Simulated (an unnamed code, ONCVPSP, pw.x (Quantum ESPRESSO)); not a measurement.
## From atom to crystal: ONCV potential for Ti

ONCVPSP 4.0.1.1 (patched build) input, shortened (lines: element, Z, core and valence counts, functional; n l f; lmax; l rc ep ncon nbas qcut; lloc lpopt rc5 dvloc0; l nproj debl; icmod fcfact rcfact), PBE, scalar-relativistic:

```
  Ti 22.00    5    3        4      upf
    1    0    2.00
    2    0    2.00
    2    1    6.00
    3    0    2.00
    3    1    6.00
    3    2    2.00
    4    0    1.00
    4    1    1.00
    2
    0    2.60    0.00    5   10    2.00
    1    3.80    0.00    3    6    2.40
    2    2.50    0.00    4    8    5.90
    4    5    2.30    0.00
    0    1    1.50
    1    2    3.90
    2    3    3.00
    4    0.40    0.00
```

Atomic tests: cutoffs needed: 14 Ha and 21 Ha (the cutoffs (Ha) at which the residual kinetic energy of the hardest occupied pseudo-wave falls to 1 and 0.1 mHa per electron) The cutoffs count occupied waves only; projector 3 of the d channel, the hardest unoccupied one, needs 57 Ha at the loose tolerance.; ghost test: no bound ghost flagged; GHOST(+) flagged for s at 8.8 eV, p at 114.3 eV; largest excitation error: +86 meV (all-electron minus pseudo) for 3d2 4s0 4p0, out of 4 test configurations.

Crystal test: fcc Ti in pw.x 7.5, no spin, 14³ k-points, Fermi–Dirac smearing 0.01 Ry, cutoffs 50/200 Ry. The reference is all-electron LAPW (unnamed code) with the same functional, mesh and smearing; V0 and B0 come from Birch–Murnaghan fits to the pressures at five volumes. Errors are pseudo minus all-electron; Δ is the rms difference of the E(V) curves that follow from these fits, minima aligned, over ±6 % about the mean V0. Mesh and smearing are coarse, so the numbers serve the comparison and aren't converged zero-temperature values; the lattice is a test structure that the element need not adopt.

All-electron: a0 = 4.119 Å (V0 = 17.47 Å³/atom), B0 = 106.1 GPa.

Task: How far does the potential miss the all-electron equation of state?

Result: mean pressure error (GPa): +5.75. The pressure does not cross zero within the volumes sampled, so no fit is given. The largest radius (3.80 bohr) exceeds half the bond length (2.75 bohr), so the spheres overlap, which is one possible source of error among others. This is a poor potential for the solid. The generator flags a localised state at positive energy (s at 9 eV).

| V (Å³/atom) | P all-electron (GPa) | P pseudo (GPa) |
| --- | --- | --- |
| 16.608 | 5.83 | 11.38 |
| 17.045 | 2.70 | 8.39 |
| 17.482 | -0.10 | 5.69 |
| 17.919 | -2.60 | 3.25 |
| 18.356 | -4.83 | 1.05 |

Task: At the middle volume, how do free energy and pressure move when the wave cutoff is lowered (ecutrho kept at four times it)?

Result:

```json
{"cutoff (Ry)": "22", "shift of F (meV/atom)": "+687.3", "shift of P (GPa)": "-30.93"}
{"cutoff (Ry)": "30", "shift of F (meV/atom)": "+22.2", "shift of P (GPa)": "-1.90"}
{"cutoff (Ry)": "40", "shift of F (meV/atom)": "+1.4", "shift of P (GPa)": "-0.02"}
```

The run at the middle volume (104 k-points, 9 iterations) took about 14 s on one core of a shared host (Neoverse-N1, 64 threads, 124 GiB, load 52).
